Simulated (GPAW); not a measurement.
NbW:

```
Nb W
1.0
     0.00000    2.67934    2.67934
     2.67934    0.00000    2.67934
     2.67934    2.67934    0.00000
Nb W
1 1
Direct
  0.00000 0.00000 0.00000
  0.50000 0.50000 0.50000
```

The cell was built by a generator and needn't be a form met in nature.

```yaml
Program: GPAW 26.7.0
Task: relaxation of cell and atoms
Functional: RPBE
Potentials_or_basis: the program's PAW data sets (release 1.2.1) made for this functional
Cutoff: 600 eV
Basis: pw
k_mesh: 6 × 6 × 6
Occupations: fermi-dirac, width 0.05 eV
Spin: no spin polarisation
```

At the start: pressure 2.4 GPa; volume 19.23 Å³/atom.

Problem. How do energy, volume and symmetry change on relaxing?

Solution. Over 3 steps the energy falls by 2.2 meV/atom and the volume is 19.53 Å³/atom (+1.6 %); space group Fm-3m (No. 225, to 0.05 Å).

The path:
```csv
step,energy change (eV),largest force (eV/Å),pressure (GPa),volume (Å³)
1,0.0000,0.0000,2.45,38.47
2,-0.0029,0.0000,1.44,38.71
3,-0.0045,0.0000,0.01,39.07
```

Final structure:
```
Nb W
1.0
     0.00000    2.69320    2.69320
     2.69320    0.00000    2.69320
     2.69320    2.69320    0.00000
Nb W
1 1
Direct
  0.00000 0.00000 0.00000
  0.50000 0.50000 0.50000
```

Caveat: the real-space grid changes only in steps as the cell moves.

Run time: the RPBE cell relaxation behind this (2 atoms in its input) took 32 s (wall time) on one thread of Arm Neoverse V2. The host was shared with other jobs, which can slow a run.
